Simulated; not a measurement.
Rocksalt SrTe, relaxed with r2SCAN. Space group Fm-3m (No. 225), cubic; conventional cell a = 6.706 Å, 37.69 Å³ an atom. Sr is surrounded by 6 Te at 3.35 Å; Te is surrounded by 6 Sr at 3.35 Å.

The axes x, y and z are those of this cell:
```
Sr Te
1.0
     0.00000    3.35276    3.35276
     3.35276    0.00000    3.35276
     3.35276    3.35276    0.00000
Sr Te
1 1
Cartesian
  0.0000 0.0000 0.0000
  3.3528 3.3528 3.3528
```

Unstrained: The PBE gap is indirect, 1.769 eV (Γ to X), below the direct gap of 2.491 eV at X. The r2SCAN gap is indirect, 2.170 eV (Γ to X), below the direct gap of 2.908 eV at X. With HSE06 the valence top lies at Γ and the conduction bottom at X, 2.492 eV higher; the smallest vertical gap, at X, is 3.295 eV. Meshes: PBE 6×6×6, r2SCAN 6×6×6, HSE06 4×4×4. Strains are changes of length per length, and xy shears are angles. After each strain the atoms were relaxed again with r2SCAN within the symmetry that the strain leaves, so tilts or polar shifts that break it weren't tested; points keep the names that they have in the unstrained zone. (Simulation; spin polarisation is off.)

(1) One strain changed the r2SCAN stress by xx -1.98, yy -0.31, zz -0.31 GPa (compression positive) and the gap by +0.060 eV (PBE), +0.058 eV (r2SCAN), +0.065 eV (HSE06). Which kind of strain was it, and roughly how large?

(2) Apply uniaxial -2.71 % along z, other directions held. How far does the gap move, against the unstrained cell?

(3) Apply xy shear, engineering strain (angle) -1.38 %. How far does the gap move, against the unstrained cell?

## Answers

(1) Uniaxial +2.89 % along x, other directions held. The pattern of the stress gives the kind; the size needs the stiffness, so it is an estimate.

(2) PBE: the gap goes from 1.769 to 1.671 eV (-0.098 eV); with r2SCAN the top three valence levels at Γ, degenerate before, become 1+2 from the top over 36 meV. r2SCAN: the gap goes from 2.170 to 2.068 eV (-0.102 eV). HSE06: the gap goes from 2.492 to 2.394 eV (-0.098 eV). The r2SCAN energy rises by 8.1 meV an atom.

(3) PBE: the gap goes from 1.769 to 1.735 eV (-0.034 eV); with r2SCAN the top three valence levels at Γ, degenerate before, become 1+1+1 from the top over 68 meV. r2SCAN: the gap goes from 2.170 to 2.135 eV (-0.035 eV). HSE06: the gap goes from 2.492 to 2.456 eV (-0.036 eV). The r2SCAN energy rises by 0.4 meV an atom.

Spin-orbit coupling is left out, which matters wherever the heavy atoms make up the band edges.

The meshes of the hybrids are coarse, so their gaps aren't converged to the digits shown.

The splittings at Γ are without spin-orbit coupling, which regroups them where it is of like size or larger.

Wall times with 2 atoms in the input: PBE single point (4 runs), 1.1 to 4.2 s each; r2SCAN single point (4 runs), 2.9 to 8.6 s each; HSE06 single point (4 runs), 28 to 77 s each. They ran on 2 to 4 threads of Arm Neoverse V1 (where recorded). Launch command of the longest: `dft run input.yaml --threads 4 --pin off --max-ram 3686MiB --backend cpu --events-out ev --progress --plain --runs-dir out`. This isn't a like-for-like benchmark. Some hosts were shared with other jobs. The program was a development build.
